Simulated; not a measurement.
Structure: an ordered 8-atom cell of AlB3As4 on the zincblende lattice (P-43m), at its r2SCAN minimum. It is cubic, P-43m (No. 215); a = 5.038 Å in the conventional setting, 15.99 Å³ an atom. B is surrounded by 4 As at 2.14 Å; As is surrounded by 3 B at 2.14 Å and 1 Al at 2.32 Å; Al is surrounded by 4 As at 2.32 Å.

```cif
data_structure
_symmetry_space_group_name_H-M 'P-43m'
_symmetry_Int_Tables_number 215
_cell_length_a 5.0382
_cell_length_b 5.0382
_cell_length_c 5.0382
_cell_angle_alpha 90.000
_cell_angle_beta 90.000
_cell_angle_gamma 90.000
_cell_volume 127.89
loop_
_atom_site_label
_atom_site_type_symbol
_atom_site_symmetry_multiplicity
_atom_site_Wyckoff_symbol
_atom_site_fract_x
_atom_site_fract_y
_atom_site_fract_z
_atom_site_occupancy
B1 B 3 d 0.50000 0.00000 0.00000 1
As1 As 4 e 0.76592 0.23408 0.23408 1
Al1 Al 1 b 0.50000 0.50000 0.50000 1
```

The questions ask for values computed with a plane-wave code on this geometry. Non-magnetic throughout. Whether this structure exists isn't addressed.

Given (6×6×6 mesh): With PBE the gap is 0.90 eV and direct, at Γ.

Task: How does the gap change from PBE to PBE+SOC (6×6×6)?

Result: PBE+SOC gives a direct gap of 0.82 eV at Γ. The gap differs by -0.08 eV from PBE's.

Task: Estimate the gap with r2SCAN on 6×6×6.

Result: r2SCAN gives a direct gap of 1.12 eV at Γ. The gap differs by +0.22 eV from PBE's.

Task: Estimate the gap with HSE06 on 4×4×4.

Result: HSE06 gives a direct gap of 1.57 eV at Γ. The gap differs by +0.67 eV from PBE's.

Task: Estimate the gap with PBE0 on 4×4×4.

Result: With PBE0 the gap is 2.23 eV and direct, at Γ. The gap differs by +1.33 eV from PBE's.

Task: How strongly does the crystal screen a field with clamped ions (r2SCAN)?

Result: The electronic dielectric tensor ε∞ is 10.05 in all directions. Born charges, averaged over directions: B +0.41, As -0.69, Al +1.52 e.

Task: What do these levels agree on?

Result: r2SCAN covers 33 % of the step from PBE to HSE06, while HSE06 needs about 8 times r2SCAN's rough cost (on a coarser mesh). Spin-orbit coupling moves the least or the direct gap by up to 0.08 eV, so it is at the margin where a tenth of an eV counts. All these functionals give a gap of the same kind, direct.

Only the levels marked +SOC include spin-orbit coupling.

Time and hardware: 8 timed runs behind this (inputs of 8 atoms) took 7.8 to 79 s of wall time each (median 25 s), on 4 threads of Arm Neoverse V1. For example: PBE band structure, 7.8 s; r2SCAN single point, 7.9 s; r2SCAN relaxation, 16 s; PBE relaxation, 23 s; HSE06 single point, 68 s; PBE0 single point, 72 s. Launch command: `dft run input.yaml --threads 4 --pin off --max-ram 6451MiB --backend cpu --events-out ev --progress --plain --runs-dir out`. The times give a sense of scale, and aren't a controlled comparison. The hosts were shared with other jobs. The program was a development build.
